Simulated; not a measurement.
# What a trial cell of Nb₃As relaxes into

Computed with DFT PBE, scalar-relativistic, plane waves, PAW. Cutoff 420 eV, Γ-centred k mesh, Gaussian smearing, no spin polarisation in the final step.

A relaxed cell is given with its space group left out.

```yaml
crystal:
  lattice:
    - [4.08801, 0.00000, 0.00000]
    - [0.00000, 4.08801, 0.00000]
    - [0.00000, 0.00000, 4.08801]
  atoms:
    - { symbol: Nb, position: [0.00000, 0.50000, 0.50000] }
    - { symbol: Nb, position: [0.50000, 0.00000, 0.50000] }
    - { symbol: Nb, position: [0.50000, 0.50000, 0.00000] }
    - { symbol: As, position: [0.00000, 0.00000, 0.00000] }
```

The zero of energy is the elements' standard structures at the same level; no fitted shifts are applied.

(1) What space group does it have?

(2) What is its formation energy per atom?

(3) Is it a metal?

Results:

(1) Pm-3m (No. 221). Conventional cell: a = 4.088 Å. Around Nb lie 4 As at 2.89 Å and 8 Nb at 2.89 Å; around As lie 12 Nb at 2.89 Å.

(2) -0.23 eV/atom.

(3) Yes, bands cross the Fermi level on the 12×12×12 mesh.

The final run used a 12×12×12 mesh on its 4-atom cell and 0.10 eV smearing. The k mesh leaves about 4 meV/atom of noise in metals. The cell came from a trial start, so Nb₃As may not exist in this structure.

Cost: 3 runs of about 0.93 core-minutes in all, on Intel Xeon Platinum 8375C (Ice Lake) (shared hosts).